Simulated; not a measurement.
Method: DFT PBE, scalar-relativistic, plane waves, PAW. Cutoff 420 eV, Γ-centred meshes of about 0.25 Å⁻¹ or finer for metals and 0.3 Å⁻¹ for insulators (2π included), Gaussian smearing. No spin polarisation.

Temperature and zero-point effects are left out.

Two relaxed structures of SrPd5:

A.

```cif
data_structure
_symmetry_space_group_name_H-M 'F-43m'
_symmetry_Int_Tables_number 216
_cell_length_a 7.6284
_cell_length_b 7.6284
_cell_length_c 7.6284
_cell_angle_alpha 90.000
_cell_angle_beta 90.000
_cell_angle_gamma 90.000
_cell_volume 443.92
loop_
_atom_site_label
_atom_site_type_symbol
_atom_site_symmetry_multiplicity
_atom_site_Wyckoff_symbol
_atom_site_fract_x
_atom_site_fract_y
_atom_site_fract_z
_atom_site_occupancy
Sr1 Sr 4 d 0.25000 0.25000 0.75000 1
Pd1 Pd 16 e 0.37437 0.12563 0.37437 1
Pd2 Pd 4 b 0.50000 0.00000 0.00000 1
```

B.

```cif
data_structure
_symmetry_space_group_name_H-M 'R-3m:H'
_symmetry_Int_Tables_number 166
_cell_length_a 5.2111
_cell_length_b 5.2111
_cell_length_c 15.9664
_cell_angle_alpha 90.000
_cell_angle_beta 90.000
_cell_angle_gamma 120.000
_cell_volume 375.49
loop_
_atom_site_label
_atom_site_type_symbol
_atom_site_symmetry_multiplicity
_atom_site_Wyckoff_symbol
_atom_site_fract_x
_atom_site_fract_y
_atom_site_fract_z
_atom_site_occupancy
Sr1 Sr 3 a 0.00000 0.00000 0.00000 1
Pd1 Pd 9 d 0.16667 0.33333 0.83333 1
Pd2 Pd 6 c 0.66667 0.33333 0.91576 1
```

Task: Which is lower in energy, and by how much?

Result: A is lower, by 221 meV/atom. A has space group F-43m (No. 216), 18.5 Å³/atom and no gap on its mesh; B has space group R-3m (No. 166), 20.9 Å³/atom and no gap. Counting all near atoms (those within 1.25 times the shortest distance at each site; a plus sign parts nearer from farther groups; a slash parts the counts of unlike sites), A has Sr 16, Pd 6+6/16 and B has Sr 12, Pd 1+6/4+6. The denser one is the lower, and pressure would at first widen the difference. Both come from trial cells of a structure search, whose lowest cell (CaCu5 type, P6/mmm, 19.1 Å³/atom) lies 106 meV/atom below the lower of the two. The part of the Crystallography Open Database at hand lists SrPd5 in space group No. 191, which no cell shown has.

Trial moments fell under 0.15 μB along the way in F-43m and R-3m; another start might hold them. Cells relaxed within their symmetry can be saddle points. Some candidate types were left out of the draw beforehand, so a known form may be missing.

Wall-clock times with 6 atoms in the input, where recorded: PBE single point (2 runs), 34 to 94 s each; PBE cell relaxation (3 runs), 62 s to 2.1 min each. They ran on one thread of Intel Xeon at 2.5 GHz (Skylake/Cascade Lake). Launch command: `dft run input.yaml --threads 1 --pin off --max-ram 2560MiB --backend cpu --events-out ev --progress --plain --runs-dir out`. Each time covers all that its run computed. The hosts were shared with other jobs. The program was a development build.
